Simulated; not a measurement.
# C: the change of pressure with volume scale

All results are calculated. Periodic Kohn-Sham DFT of a crystal at fixed atoms, scaled to volume_scale times the given cell; pressure positive in compression, energy less spherical unpolarised free atoms, largest_vzz the field gradient of largest size among the nuclei.

The cell before it is scaled or strained (space group Fd-3m, No. 227):
```
C
1.0
      0.0000     1.7858     1.7858
      1.7858     0.0000     1.7858
      1.7858     1.7858     0.0000
C
2
Direct
  0.00000 0.00000 0.00000
  0.25000 0.25000 0.25000
```

Settings of every row: method frozen-core PAW; functional PBE; relativity scalar; k mesh 13x13x13; filling fermi-dirac; smearing width 0.05 eV; wave cutoff 420 eV; paw set soft_2.

Atom start moment: 0 on all atoms.

| row | volume scale | V (Å³/atom) | pressure (GPa) |
| --- | --- | --- | --- |
| 1 | 0.9405 | 5.356 | 29.732 |
| 2 | 0.97 | 5.524 | ? |
| 3 | 1 | 5.695 | 0.006 |
| 4 | 1.03 | 5.866 | -12.106 |
| 5 | 1.06 | 6.037 | -22.621 |

Question: what pressure should row 2 give?

Worked fit of pressure. Take u = (V_r/V)^(2/3) − 1 with V_r = 5.7805 Å³ an atom, which is twice the finite (Eulerian) strain; such expansions in the strain, on which the Birch-Murnaghan equation of state is built, carry the rest volume and the bulk modulus. The shown rows have u = 0.05216, 0.00998, -0.00974, -0.02853. Least squares give pressure = −6.2658 + 614.515 × u + 1449.58 × u² GPa; a straight line predicts inner rows, each left out in turn, worse (root mean square 1.4 against 0.016 GPa). The rows lie off it by 0.001, -0.005, 0.008, -0.003 (root mean square 0.005 GPa). The pressure vanishes at u = 0.0100, or V = 5.695 Å³ an atom, and there the bulk modulus at fixed shape and fractions is B = −V dP/dV = (2/3)(1 + u) dP/du = 433 GPa. The withheld row has u = 0.03072, so the fit gives −6.2658 + 614.515 × (0.03072) + 1449.58 × (0.03072)² = 13.980 GPa.

The calculation gave 13.952 GPa. The fit lies 0.028 GPa (0.053 % of the column's range) above it; its largest miss of a shown row is 0.008 GPa.

Run times: 5 timed runs behind this (inputs of 2 atoms) needed 2.5 to 73 s of wall time each (median 4 s), on one thread (processor not recorded). Launch command: `dft run input.yaml --threads 1 --pin off --max-ram 2048MiB --backend cpu --events-out ev --progress --plain --runs-dir out`. The program was a development build.
